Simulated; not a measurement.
CGeFF as a chair-type functionalised monolayer, relaxed with r2SCAN. In-plane lattice: a = 3.297 Å, b = 3.297 Å, γ = 120.0°; thickness between the outer nuclei 3.71 Å. Around C lie 1 F at 1.41 Å; around Ge lie 1 F at 1.72 Å; around F lie 1 C at 1.41 Å; around F lie 1 Ge at 1.72 Å.

```xyz
4
Lattice="3.2974 0.0000 0.0000 -1.6487 2.8556 0.0000 0.0000 0.0000 30.6623" Properties=species:S:1:pos:R:3 pbc="T T F"
C     0.0000    1.9037   10.2699
Ge    1.6487    0.9519    9.6872
F     0.0000    1.9037   11.6806
F     1.6487    0.9519    7.9709
```
Periodic in the plane only; c spans the vacuum.

4 runs of the program on this cell differ in the functional (and in the settings that go with it). Levels are in eV from each run's valence top; v1 is the last filled band, c1 the first empty one.

Run A, mean stress -0.4 N/m (compression positive):
```
point     v2     v1    c1    c2
    Γ   0.00   0.00  2.88  5.16
    M  -3.80  -1.41  4.46  7.07
    K  -3.68  -2.89  7.89  8.07
```

Run B, mean stress -1.2 N/m (compression positive):
```
point     v2     v1    c1    c2
    Γ   0.00   0.00  1.68  3.88
    M  -3.32  -1.22  3.31  5.55
    K  -3.26  -2.48  6.33  6.38
```

Run C, mean stress -1.0 N/m (compression positive):
```
point     v2     v1    c1    c2
    Γ   0.00   0.00  3.98  6.36
    M  -4.18  -1.53  5.52  8.38
    K  -4.03  -3.19  9.24  9.40
```

Run D, mean stress 0.0 N/m (compression positive):
```
point     v2     v1    c1    c2
    Γ   0.00   0.00  2.17  4.37
    M  -3.54  -1.32  3.77  6.20
    K  -3.45  -2.68  6.98  7.18
```

Task: Match the runs to LDA, r2SCAN, r2SCANh, r2SCAN0.

Result: A is r2SCANh, B is LDA, C is r2SCAN0, D is r2SCAN. In order of the gap: LDA 1.68, r2SCAN 2.17, r2SCANh 2.88, r2SCAN0 3.98 eV. The stress vanishes for r2SCAN, which relaxed the cell.

The calculation is spin-unpolarised, and the structure need not be a phase that has been made.

Spin-orbit coupling is left out.

The program warns that its thresholds are loose for a hybrid's stress.

The meshes of the hybrids are coarse, so their gaps aren't converged to the digits shown.

For some runs the program warns that the potential is rough where the density is thin, which bears on empty states near the vacuum.

Time and hardware: 7 timed runs behind this (inputs of 4 atoms) took 2.7 to 87 s of wall time each (median 17 s), on 4 threads of Intel Xeon 6975P-C (Granite Rapids). Among them: LDA single point, 2.7 s; r2SCAN single point, 5.6 s; r2SCAN relaxation, 19 s; r2SCANh single point, 74 s; r2SCAN0 single point, 87 s. Launch command: `dft run input.yaml --threads 4 --pin off --max-ram 5529MiB --backend cpu --events-out ev --progress --plain --runs-dir out`. Each time covers all that its run computed. The hosts were shared, and the program was a development build.
